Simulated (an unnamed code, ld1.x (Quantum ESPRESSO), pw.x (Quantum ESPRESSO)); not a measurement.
**What a changed setting does to a pw.x run (fcc Cd)**

Potential: norm-conserving Troullier–Martins (Kleinman–Bylander form), ld1.x (Quantum ESPRESSO) 7.5, PBE; core [Kr], reference 4d10 5s2 5p0; waves: 5s (bound): rc 1.70 bohr; 5p (bound, empty): rc 3.60 bohr; 4d (bound): rc 1.30 bohr; local part: all-electron potential smoothed inside 2.60 bohr (lloc = -1); core correction: none.

The reference run (k-mesh 13³, cutoffs 170/680 Ry, Fermi–Dirac 0.01 Ry, mixing_beta 0.4, conv_thr 1e-9, no spin) gives 0.42 GPa at 22.908 Å³/atom, where all-electron LAPW gives -0.07 GPa. This run, with its own iteration cap, changes conv_thr to 1.0, a wrong or extreme entry chosen on purpose.

```
&control
  calculation='scf', prefix='x', pseudo_dir='./', outdir='./tmp', tstress=.true., disk_io='none'
/
&system
  ibrav=0, nat=1, ntyp=1, ecutwfc=170, ecutrho=680, nbnd=14,
  occupations='smearing', smearing='fd', degauss=0.01
/
&electrons
  conv_thr=1, mixing_beta=0.4, electron_maxstep=70
/
ATOMIC_SPECIES
Cd 1.0 Cd.UPF
CELL_PARAMETERS angstrom
  0.00000000 2.25416512 2.25416512
  2.25416512 0.00000000 2.25416512
  2.25416512 2.25416512 0.00000000
ATOMIC_POSITIONS crystal
Cd 0.0000 0.0000 0.0000
K_POINTS automatic
13 13 13 0 0 0
```

```bash
pw.x < Cd.scf.in > Cd.scf.out
```

**Question.** How does the run end?

**Answer.** It converges in 1 iterations; the free energy moves by +67.2 meV/atom and the pressure by -39.46 GPa. The result is not a property of the crystal.

```
Message from routine setup:
     using ibrav=0 with symmetry is DISCOURAGED, use correct ibrav instead
     lattice parameter (alat)  =       6.0242  a.u.
     unit-cell volume          =     154.5908 (a.u.)^3
     number of electrons       =        12.00
     number of Kohn-Sham states=           14
     kinetic-energy cutoff     =     170.0000  Ry
     charge density cutoff     =     680.0000  Ry
     scf convergence threshold =      1.0E+00
     Exchange-correlation= PBE
     number of k points=    84  Fermi-Dirac smearing, width (Ry)=  0.0100
     iteration #  1     ecut=   170.00 Ry     beta= 0.40
     the Fermi energy is    10.9044 ev
!    total energy              =     -92.72068993 Ry
     estimated scf accuracy    <       0.01296117 Ry
     smearing contrib. (-TS)   =      -0.00167566 Ry
     The total energy is F=E-TS. E is the sum of the following terms:
     one-electron contribution =     -23.20486406 Ry
     hartree contribution      =      21.18673079 Ry
     xc contribution           =     -13.20579237 Ry
     ewald contribution        =     -77.49508864 Ry
     convergence has been achieved in   1 iterations
          total   stress  (Ry/bohr**3)                   (kbar)     P=     -390.38
     Message from routine punch:
     Nothing written, as per user request (disk_io='none')
```

The run took about 30 s on one core of a shared host (Neoverse-V1, 32 threads, 247 GiB, load 20).
